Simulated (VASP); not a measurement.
# MgO: convergence, levels at Γ with a hybrid functional

MgO, Fm-3m (no. 225), 2 atoms in the cell. B3PW91 (libxc); PAW potentials Mg, O (PBE set). VASP 6.6.1.

Wanted: direct gap at Γ within 0.02 eV; width of the valence levels at Γ within 0.03 eV; pressure within 0.3 GPa.

Exchange at q = 0: default.

POSCAR:
```
MgO
1.0
    0.0000000000      2.0970013927      2.0970013927
    2.0970013927      0.0000000000      2.0970013927
    2.0970013927      2.0970013927      0.0000000000
Mg O
1 1
Direct
    0.0000000000      0.0000000000      0.0000000000
    0.5000000000      0.5000000000      0.5000000000
```

The series start from k mesh: 6 x 6 x 6; ENCUT (eV): 450; PRECFOCK: Fast; NKRED: 1; LMAXFOCK: 4; EDIFF (eV): 1e-6; ALGO: Normal (ACE). Each series keeps the choices made before it, and each single choice may use up half of a tolerance. Times cover all steps of a run.

## k mesh

| k mesh | Direct gap at Γ (eV) | Width of the valence levels at Γ (eV) | Pressure (GPa) |
|---|---|---|---|
| 4 x 4 x 4 | 6.976 | 18.529 | 0.80 |
| 6 x 6 x 6 | 6.939 | 18.544 | 0.80 |
| 8 x 8 x 8 | 6.928 | 18.547 | 0.82 |
| 10 x 10 x 10 (reference) | 6.925 | 18.548 | 0.86 |

Chosen: 8 x 8 x 8, the loosest value from which every tighter one stays within half of the tolerance.

## ENCUT (eV)

| ENCUT (eV) | Direct gap at Γ (eV) | Width of the valence levels at Γ (eV) | Pressure (GPa) |
|---|---|---|---|
| 300 | 6.907 | 18.638 | -37.35 |
| 350 | 6.940 | 18.558 | -13.13 |
| 400 | 6.935 | 18.545 | -3.10 |
| 450 | 6.928 | 18.547 | 0.82 |
| 520 | 6.925 | 18.551 | 1.89 |
| 600 | 6.926 | 18.550 | 1.62 |
| 700 (reference) | 6.928 | 18.547 | 1.59 |

Chosen: 600.

## PRECFOCK

| PRECFOCK | Direct gap at Γ (eV) | Width of the valence levels at Γ (eV) | Pressure (GPa) |
|---|---|---|---|
| Low | 6.927 | 18.550 | 1.55 |
| Fast | 6.926 | 18.550 | 1.62 |
| Normal | 6.926 | 18.550 | 1.63 |
| Accurate (reference) | 6.926 | 18.550 | 1.63 |

Chosen: Low.

## NKRED

| NKRED | Direct gap at Γ (eV) | Width of the valence levels at Γ (eV) | Pressure (GPa) | Time (s) |
|---|---|---|---|---|
| 2 | 6.983 | 18.529 | 1.47 | 30 |
| EVENONLY | 6.933 | 18.547 | 1.55 | 82 |
| 1 (reference) | 6.927 | 18.550 | 1.55 | 130 |

Chosen: EVENONLY.

## LMAXFOCK

| LMAXFOCK | Direct gap at Γ (eV) | Width of the valence levels at Γ (eV) | Pressure (GPa) | Time (s) |
|---|---|---|---|---|
| 2 | 6.933 | 18.547 | 1.53 | 73 |
| 4 | 6.933 | 18.547 | 1.55 | 82 |
| 6 (reference) | 6.933 | 18.547 | 1.55 | 89 |

Chosen: 2.

## EDIFF (eV)

| EDIFF (eV) | Direct gap at Γ (eV) | Width of the valence levels at Γ (eV) | Pressure (GPa) | Time (s) |
|---|---|---|---|---|
| 0.0001 | 6.932 | 18.549 | 1.07 | 49 |
| 1e-5 | 6.934 | 18.547 | 1.56 | 50 |
| 1e-6 | 6.933 | 18.547 | 1.53 | 73 |
| 1e-7 (reference) | 6.933 | 18.547 | 1.54 | 90 |

Chosen: 1e-5.

## ALGO

| ALGO | Direct gap at Γ (eV) | Width of the valence levels at Γ (eV) | Pressure (GPa) |
|---|---|---|---|
| Normal (ACE) | 6.934 | 18.547 | 1.56 |
| All | 6.933 | 18.547 | 1.54 |
| Damped, TIME 0.4 | 6.933 | 18.547 | 1.53 |
| Normal, LFOCKACE off | 6.934 | 18.547 | 1.56 |
| Normal, no PBE start | 6.933 | 18.548 | 1.50 |

Chosen: Normal (ACE).

A joint check of all choices isn't shown.

## The input

INCAR.step1:
```
  PREC = Accurate
  ENCUT = 600
  EDIFF = 1E-5
  ISMEAR = 0
  SIGMA = 0.02
  LREAL = F
  LASPH = T
  GGA_COMPAT = F
  ALGO = Normal
  NELM = 150
  ISIF = 2
  LWAVE = T
  LCHARG = F
  GGA = PE
  NBANDS = 11
  KPAR = 4
```

INCAR.step2, as INCAR.step1 but for:
```
- LWAVE = T
- GGA = PE
+ LWAVE = F
+ ISTART = 1
+ GGA = LIBXC
+ LIBXC1 = HYB_GGA_XC_B3PW91
+ LHFCALC = T
+ AEXX = 0.2
+ PRECFOCK = Low
+ HFRCUT = 0
+ EVENONLY = T
+ LMAXFOCK = 2
```

KPOINTS:
```
Automatic mesh
0
Gamma
  8 8 8
  0 0 0
```

Commands (each step's output is kept before the next begins):
```
cat potpaw_PBE.64/Mg/POTCAR potpaw_PBE.64/O/POTCAR > POTCAR
cp INCAR.step1 INCAR
mpirun -np 4 vasp_std > vasp.out
cp INCAR.step2 INCAR
mpirun -np 4 vasp_std > vasp.out
```

The chosen input took VASP 6.6.1 50 s on 4 cores (Intel Xeon Platinum 8259CL @ 2.50GHz (Skylake/Cascade Lake)), a shared host.

## An input that fails: NKRED 5

VASP's message: internal error in FOCK_FCC: number of k-points incorrect 5 216 5 5 If you are not a developer, you should not encounter this problem. Please submit a bug report.

Changes against the starting input:
```
(step 2)
+ NKRED = 5
```
